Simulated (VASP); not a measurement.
# Generalised stacking fault: face-centred cubic elements

PBE, constrained relaxations along a path, VASP 6.6.1. Path: generalised stacking fault, a/6<112> on {111}; Layers in the cell: 9.

| System | k mesh | Unstable fault energy (mJ/m²) | Energy at the end of the slip (mJ/m²) |
|---|---|---|---|
| Cs | 9 × 9 × 2 | ? | ? |
| Ba | 11 × 11 × 2 | 27 | 4 |
| Ir | 18 × 18 × 3 | 728 | 385 |
| Pt | 18 × 18 × 3 | 333 | 313 |
| Au | 17 × 17 × 2 | 107 | 19 |
| Pb | 14 × 14 × 2 | 76 | 60 |

What does the same calculation give for Cs?

## Answer

Unstable fault energy (mJ/m²): 4; Energy at the end of the slip (mJ/m²): -1.

Limits: the faults repeat once a cell, and the in-plane lattice is that of the given cell.

## Input for Ba

INCAR:
```
PREC = Normal
ENCUT = 200
EDIFF = 1E-6
ISMEAR = 1
SIGMA = 0.2
LREAL = F
LASPH = T
NELM = 100
ALGO = Normal
LWAVE = F
LCHARG = F
IBRION = 2
NSW = 100
ISIF = 2
EDIFFG = -0.02
POTIM = 0.5
ISYM = 2
KPAR = 8
```

KPOINTS:
```
k-points
0
Gamma
  11 11 2
```

POSCAR.step1:
```
Ba
1.0
    4.5716786896      0.0000000000      0.0000000000
    2.2858393448      3.9591898831      0.0000000000
    0.0000000000      0.0000000000     33.5948401722
Ba
9
Selective dynamics
Direct
    0.3333333333      0.3333333333      0.0000000000  F F T
   -0.3333333333      0.6666666667      0.1111111111  F F T
    0.0000000000      0.0000000000      0.2222222222  F F T
    0.3333333333      0.3333333333      0.3333333333  F F T
   -0.3333333333      0.6666666667      0.4444444444  F F T
    0.0000000000      0.0000000000      0.5555555556  F F T
    0.3333333333      0.3333333333      0.6666666667  F F T
   -0.3333333333      0.6666666667      0.7777777778  F F T
    0.0000000000      0.0000000000      0.8888888889  F F T
```

POSCAR.step2:
```
Ba
1.0
    4.5716786896      0.0000000000      0.0000000000
    2.2858393448      3.9591898831      0.0000000000
    0.4571678690      0.2639459922     33.5948401722
Ba
9
Selective dynamics
Direct
    0.3333333333      0.3333333333      0.0000000000  F F T
   -0.3407407407      0.6592592593      0.1111111111  F F T
   -0.0148148148     -0.0148148148      0.2222222222  F F T
    0.3111111111      0.3111111111      0.3333333333  F F T
   -0.3629629630      0.6370370370      0.4444444444  F F T
   -0.0370370370     -0.0370370370      0.5555555556  F F T
    0.2888888889      0.2888888889      0.6666666667  F F T
   -0.3851851852      0.6148148148      0.7777777778  F F T
   -0.0592592593     -0.0592592593      0.8888888889  F F T
```

POSCAR.step3:
```
Ba
1.0
    4.5716786896      0.0000000000      0.0000000000
    2.2858393448      3.9591898831      0.0000000000
    0.9143357379      0.5278919844     33.5948401722
Ba
9
Selective dynamics
Direct
    0.3333333333      0.3333333333      0.0000000000  F F T
   -0.3481481481      0.6518518519      0.1111111111  F F T
   -0.0296296296     -0.0296296296      0.2222222222  F F T
    0.2888888889      0.2888888889      0.3333333333  F F T
   -0.3925925926      0.6074074074      0.4444444444  F F T
   -0.0740740741     -0.0740740741      0.5555555556  F F T
    0.2444444444      0.2444444444      0.6666666667  F F T
   -0.4370370370      0.5629629630      0.7777777778  F F T
   -0.1185185185     -0.1185185185      0.8888888889  F F T
```

POSCAR.step4:
```
Ba
1.0
    4.5716786896      0.0000000000      0.0000000000
    2.2858393448      3.9591898831      0.0000000000
    1.1429196724      0.6598649805     33.5948401722
Ba
9
Selective dynamics
Direct
    0.3333333333      0.3333333333      0.0000000000  F F T
   -0.3518518519      0.6481481481      0.1111111111  F F T
   -0.0370370370     -0.0370370370      0.2222222222  F F T
    0.2777777778      0.2777777778      0.3333333333  F F T
   -0.4074074074      0.5925925926      0.4444444444  F F T
   -0.0925925926     -0.0925925926      0.5555555556  F F T
    0.2222222222      0.2222222222      0.6666666667  F F T
   -0.4629629630      0.5370370370      0.7777777778  F F T
   -0.1481481481     -0.1481481481      0.8888888889  F F T
```

POSCAR.step5:
```
Ba
1.0
    4.5716786896      0.0000000000      0.0000000000
    2.2858393448      3.9591898831      0.0000000000
    1.3715036069      0.7918379766     33.5948401722
Ba
9
Selective dynamics
Direct
    0.3333333333      0.3333333333      0.0000000000  F F T
   -0.3555555556      0.6444444444      0.1111111111  F F T
   -0.0444444444     -0.0444444444      0.2222222222  F F T
    0.2666666667      0.2666666667      0.3333333333  F F T
   -0.4222222222      0.5777777778      0.4444444444  F F T
   -0.1111111111     -0.1111111111      0.5555555556  F F T
    0.2000000000      0.2000000000      0.6666666667  F F T
   -0.4888888889      0.5111111111      0.7777777778  F F T
   -0.1777777778     -0.1777777778      0.8888888889  F F T
```

POSCAR.step6:
```
Ba
1.0
    4.5716786896      0.0000000000      0.0000000000
    2.2858393448      3.9591898831      0.0000000000
    1.8286714758      1.0557839688     33.5948401722
Ba
9
Selective dynamics
Direct
    0.3333333333      0.3333333333      0.0000000000  F F T
   -0.3629629630      0.6370370370      0.1111111111  F F T
   -0.0592592593     -0.0592592593      0.2222222222  F F T
    0.2444444444      0.2444444444      0.3333333333  F F T
   -0.4518518519      0.5481481481      0.4444444444  F F T
   -0.1481481481     -0.1481481481      0.5555555556  F F T
    0.1555555556      0.1555555556      0.6666666667  F F T
   -0.5407407407      0.4592592593      0.7777777778  F F T
   -0.2370370370     -0.2370370370      0.8888888889  F F T
```

POSCAR.step7:
```
Ba
1.0
    4.5716786896      0.0000000000      0.0000000000
    2.2858393448      3.9591898831      0.0000000000
    2.2858393448      1.3197299610     33.5948401722
Ba
9
Selective dynamics
Direct
    0.3333333333      0.3333333333      0.0000000000  F F T
   -0.3703703704      0.6296296296      0.1111111111  F F T
   -0.0740740741     -0.0740740741      0.2222222222  F F T
    0.2222222222      0.2222222222      0.3333333333  F F T
   -0.4814814815      0.5185185185      0.4444444444  F F T
   -0.1851851852     -0.1851851852      0.5555555556  F F T
    0.1111111111      0.1111111111      0.6666666667  F F T
   -0.5925925926      0.4074074074      0.7777777778  F F T
   -0.2962962963     -0.2962962963      0.8888888889  F F T
```

Commands (each step's output is kept before the next begins):
```
cat potpaw_PBE.64/Ba_sv/POTCAR > POTCAR
# POSCAR: c tilted by 0 of a/6<112> on {111}
cp POSCAR.step1 POSCAR
mpirun -np 8 vasp_std > vasp.out
# POSCAR: c tilted by 0.2 of a/6<112> on {111}
cp POSCAR.step2 POSCAR
mpirun -np 8 vasp_std > vasp.out
# POSCAR: c tilted by 0.4 of a/6<112> on {111}
cp POSCAR.step3 POSCAR
mpirun -np 8 vasp_std > vasp.out
# POSCAR: c tilted by 0.5 of a/6<112> on {111}
cp POSCAR.step4 POSCAR
mpirun -np 8 vasp_std > vasp.out
# POSCAR: c tilted by 0.6 of a/6<112> on {111}
cp POSCAR.step5 POSCAR
mpirun -np 8 vasp_std > vasp.out
# POSCAR: c tilted by 0.8 of a/6<112> on {111}
cp POSCAR.step6 POSCAR
mpirun -np 8 vasp_std > vasp.out
# POSCAR: c tilted by 1 of a/6<112> on {111}
cp POSCAR.step7 POSCAR
mpirun -np 8 vasp_std > vasp.out
```

Time and hardware: 6 timed runs behind this (inputs of 9 atoms) took 5.3 to 41 min of wall time each (median 13 min), on 8 MPI ranks of various AMD EPYC and Intel Xeon processors. The hosts were shared, so the times are rough.
